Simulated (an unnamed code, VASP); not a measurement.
**Two plane-wave programs on Cs**

```
CELL_PARAMETERS angstrom
0.00000 4.93170 4.93170
4.93170 0.00000 4.93170
4.93170 4.93170 0.00000
ATOMIC_POSITIONS crystal
Cs 0.87500 0.87500 0.87500
Cs 0.12500 0.12500 0.12500
```

Alike in both runs: task relaxation of cell and atoms; functional LDA; k mesh 7 × 7 × 7; occupations fermi-dirac, width 0.08 eV; no spin polarisation.

```csv
,VASP,unnamed code
version,VASP 6.6.1,unnamed code
potentials or method,"VASP PAW LDA potentials, release 64 (Cs_sv)","PAW with the unnamed code's default frozen-core files, scalar-relativistic"
plane-wave cutoff (eV),600,420
valence electrons in the cell,18,18
```

The unnamed code gave:

| Property | Result |
| --- | --- |
| relaxed volume (Å³/atom) | 154.54 |
| relaxed cell length with the largest relative difference (Å) | 7.589 |
| energy change over the relaxation (meV/atom) | -29 |

Problem. Which values does VASP return?

Solution. Relaxed volume (Å³/atom): 154.59; relaxed cell length with the largest relative difference (Å): 7.590; energy change over the relaxation (meV/atom): -28.

Caveats: the volume moved by over 15 % (VASP). Spin-orbit coupling is left out, which matters for the levels of Cs.

Run times:

|  | VASP | unnamed code |
| --- | --- | --- |
| wall time | not given | 25 s |
| run on | 1 core | 1 thread |
| processor | Intel Xeon Platinum 8259CL (Skylake/Cascade Lake) | Arm Neoverse V1 |
| launch command | `mpirun -np 1 vasp_std > vasp.out` | `dft run input.yaml --threads 1 --pin off --max-ram 2048MiB --backend cpu --events-out ev --progress --plain --runs-dir out` |

Each time is that of a single run on a host shared with other jobs, which can slow it. The unnamed code's time covers its whole relaxation, of 6 steps. The unnamed code was a development build. These times show the scale of the cost.
